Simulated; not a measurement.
This Hf2SnSe6 structure is the end of a relaxation. The cell was found from a structure generator's guess, not taken from experiment.

All numbers below come from DFT PBE, scalar-relativistic, plane waves, PAW. Cutoff 420 eV, Γ-centred mesh, Gaussian smearing, no spin polarisation.

```
Hf Sn Se
1.0
     3.80508    0.00000    0.00000
    -1.90254    3.29530    0.00000
     0.00000    0.00000   21.19220
Hf Sn Se
2 1 6
Cartesian
  0.0000 0.0000 17.6814
  0.0000 0.0000 3.5108
  0.0000 0.0000 10.5961
  1.9025 1.0984 1.9490
  1.9025 1.0984 8.9803
  1.9025 1.0984 16.1193
  0.0000 2.1969 19.2432
  0.0000 2.1969 5.0729
  0.0000 2.1969 12.2119
```

The zero of energy is the elements' standard structures at the same level; no fitted shifts are applied. The references include grey tin.

(1) What space group does it have?

(2) What is its formation energy per atom?

(3) Is it a metal?

## Answers

(1) P-3m1 (No. 164), with Hf and Sn ordered on cadmium iodide sites. Conventional cell: a = 3.805 Å, c = 21.192 Å. Around Hf lie 6 Se at 2.70 Å; Sn is surrounded by 6 Se at 2.73 Å; Se on its first site has 3 Hf at 2.70 Å; Se on its second site is surrounded by 3 Sn at 2.73 Å; 1 more site not described.

(2) −1.006 eV/atom. Whether it is stable depends on the other phases of the system, which aren't compared here.

(3) No, the gap on the 12×12×2 mesh is 0.45 eV.

The last run used a 12×12×2 mesh (in the run's order of axes) for its 9-atom cell and Gaussian smearing of 0.02 eV. No dispersion correction is applied, so the spacing and binding between layers, chains or molecules are poorly described. Spin–orbit coupling, which can matter for Hf, is left out. Kohn–Sham gaps at this level usually fall short of measured ones. The reference form of Se is held partly by dispersion forces, which this level lacks. Symmetry constrained the relaxation, so the result can be a saddle point.

Wall-clock times with 9 atoms in the input, where recorded: PBE single point, 17 s; PBE cell relaxation (2 runs), 2.7 to 17 min each. They ran on one thread of Arm Neoverse N1. Launch command: `dft run input.yaml --threads 1 --pin off --max-ram 2560MiB --backend cpu --events-out ev --progress --plain --runs-dir out`. The times give a sense of scale, and aren't a controlled comparison. The hosts were shared with other jobs. The program was a development build.
